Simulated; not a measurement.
# Step by step: LuSb, relaxation of cell and atoms

All numbers below come from an electronic-structure code, DFT, PBE, PAW with the program's default frozen-core files, scalar-relativistic.

Command: `dft run input.yaml --threads 1 --pin off --max-ram 4096MiB --backend cpu --events-out ev --progress --plain --runs-dir out` The run took 5.6 min on 1 thread of Arm Neoverse V1 (shared host), peak memory 0.44 GiB.

```yaml
crystal:
  lattice:
    - [4.5558582445, 0.0, 0.0]
    - [-2.2779291223, 3.9454889758, 0.0]
    - [0.0, 0.0, 7.4260489385]
  atoms:
    - { symbol: Lu, position: [0.3333333333, 0.6666666667, 0.0] }
    - { symbol: Lu, position: [0.6666666667, 0.3333333333, 0.5] }
    - { symbol: Sb, position: [0.3333333333, 0.6666666667, 0.376] }
    - { symbol: Sb, position: [0.6666666667, 0.3333333333, 0.876] }
kpoints:
  mp_grid: { grid: [8, 8, 5] }
scf:
  occupations: { method: fermi_dirac, width: 0.08 }
hamiltonian:
  xc: pbe
  pseudopotentials: { kind: paw }
output:
  forces: true
  stress: true
relax:
  f_tol: 0.005
  max_steps: 80
  cell: {}
```

No spin–orbit coupling, which matters for the heavy atoms here.

The cell is built from the wurtzite type as a first guess.

The cutoff is 420 eV; energies and pressures of the walk include the program's estimate of the Pulay term.

Each frame lists the cell vectors (Å), then Cartesian positions (Å) and forces (eV/Å). Free energies count from the first step, -42435.2852 eV.

The walk took 13 evaluations in all; steps that aren't listed are left out.

Step 1: E = 0.0 meV, P = 9.74 GPa

```
cell 4.5559 0.0000 0.0000 -2.2779 3.9455 0.0000 0.0000 0.0000 7.4260
Lu    0.0000    2.6303    0.0000     0.000   0.000  -0.142
Lu    2.2779    1.3152    3.7130     0.000   0.000  -0.142
Sb    0.0000    2.6303    2.7922     0.000   0.000   0.142
Sb    2.2779    1.3152    6.5052     0.000   0.000   0.142
```

Step 2: E = -651.7 meV, P = 1.92 GPa

```
cell 4.7779 0.0000 0.0000 -2.3890 4.1378 0.0000 0.0000 0.0000 7.6955
Lu    0.0000    2.7586   -0.0194     0.000   0.000  -0.023
Lu    2.3890    1.3793    3.8283     0.000   0.000  -0.023
Sb    0.0000    2.7586    2.9129     0.000   0.000   0.023
Sb    2.3890    1.3793    6.7607     0.000   0.000   0.023
```

Step 3: E = -740.4 meV, P = 0.14 GPa

```
cell 4.9031 0.0000 0.0000 -2.4516 4.2462 0.0000 0.0000 0.0000 7.5564
Lu    0.0000    2.8308   -0.0600     0.000   0.000  -0.068
Lu    2.4516    1.4154    3.7181     0.000   0.000  -0.068
Sb    0.0000    2.8308    2.9013     0.000   0.000   0.068
Sb    2.4516    1.4154    6.6794     0.000   0.000   0.068
```

Step 4: E = -851.8 meV, P = -1.17 GPa

```
cell 5.0427 0.0000 0.0000 -2.5213 4.3671 0.0000 0.0000 0.0000 7.1871
Lu    0.0000    2.9114   -0.1366     0.000   0.000  -0.159
Lu    2.5213    1.4557    3.4569     0.000   0.000  -0.159
Sb    0.0000    2.9114    2.8390     0.000   0.000   0.159
Sb    2.5213    1.4557    6.4326     0.000   0.000   0.159
```

Step 5:

```
cell 5.1315 0.0000 0.0000 -2.5658 4.4440 0.0000 0.0000 0.0000 6.8253
Lu    0.0000    2.9627   -0.2056
Lu    2.5658    1.4813    3.2070
Sb    0.0000    2.9627    2.7719
Sb    2.5658    1.4813    6.1845
```

Step 6: E = -1301.8 meV, P = -2.31 GPa

```
cell 5.1956 0.0000 0.0000 -2.5978 4.4996 0.0000 0.0000 0.0000 6.4592
Lu    0.0000    2.9997   -0.2733     0.000   0.000  -0.435
Lu    2.5978    1.4999    2.9563     0.000   0.000  -0.435
Sb    0.0000    2.9997    2.7019     0.000   0.000   0.436
Sb    2.5978    1.4999    5.9315     0.000   0.000   0.436
```

Step 7: E = -1581.2 meV, P = -0.84 GPa

```
cell 5.2003 0.0000 0.0000 -2.6001 4.5036 0.0000 0.0000 0.0000 6.0924
Lu    0.0000    3.0024   -0.3378     0.000   0.000  -0.314
Lu    2.6001    1.5012    2.7085     0.000   0.000  -0.314
Sb    0.0000    3.0024    2.6285     0.000   0.000   0.314
Sb    2.6001    1.5012    5.6747     0.000   0.000   0.314
```

Step 8: E = -1510.4 meV, P = 1.68 GPa, step rejected

```
cell 5.1864 0.0000 0.0000 -2.5932 4.4915 0.0000 0.0000 0.0000 5.8650
Lu    0.0000    2.9943   -0.4081     0.000   0.000   0.612
Lu    2.5932    1.4972    2.5244     0.000   0.000   0.612
Sb    0.0000    2.9943    2.6133     0.000   0.000  -0.611
Sb    2.5932    1.4972    5.5458     0.000   0.000  -0.611
```

Step 9: E = -1615.1 meV, P = 0.03 GPa

```
cell 5.1704 0.0000 0.0000 -2.5852 4.4777 0.0000 0.0000 0.0000 6.0405
Lu    0.0000    2.9852   -0.3738     0.000   0.000  -0.006
Lu    2.5852    1.4926    2.6465     0.000   0.000  -0.006
Sb    0.0000    2.9852    2.6451     0.000   0.000   0.006
Sb    2.5852    1.4926    5.6653     0.000   0.000   0.006
```

Step 10: E = -1615.2 meV, P = 0.00 GPa

```
cell 5.1743 0.0000 0.0000 -2.5872 4.4811 0.0000 0.0000 0.0000 6.0359
Lu    0.0000    2.9874   -0.3742     0.000   0.000   0.000
Lu    2.5872    1.4937    2.6438     0.000   0.000   0.000
Sb    0.0000    2.9874    2.6437     0.000   0.000   0.000
Sb    2.5872    1.4937    5.6617     0.000   0.000   0.000
```

Step 11: E = -1631.0 meV, P = 0.20 GPa (the cell of the step before, solved again on a basis chosen afresh, hence the jump)

Give the energy and forces of step 5.

E = -1027.6 meV, P = -1.96 GPa
```
Lu    0.0000    2.9627   -0.2056     0.000   0.000  -0.301
Lu    2.5658    1.4813    3.2070     0.000   0.000  -0.301
Sb    0.0000    2.9627    2.7719     0.000   0.000   0.301
Sb    2.5658    1.4813    6.1845     0.000   0.000   0.301
```

How does the relaxation end?

It converges, with a = 5.185 Å, b = 5.185 Å, c = 6.034 Å, α = 90.00°, β = 90.00°, γ = 120.00° (conventional cell, space group P6_3/mmc). The last solve (on a basis chosen afresh for the final cell, so its energy is not quite comparable) gives E = -1631.6 meV, P = 0.02 GPa:
```
cell 5.1854 0.0000 0.0000 -2.5927 4.4907 0.0000 0.0000 0.0000 6.0337
Lu    0.0000    2.9938   -0.3741     0.000   0.000   0.000
Lu    2.5927    1.4969    2.6428     0.000   0.000   0.000
Sb    0.0000    2.9938    2.6428     0.000   0.000   0.000
Sb    2.5927    1.4969    5.6597     0.000   0.000   0.000
```
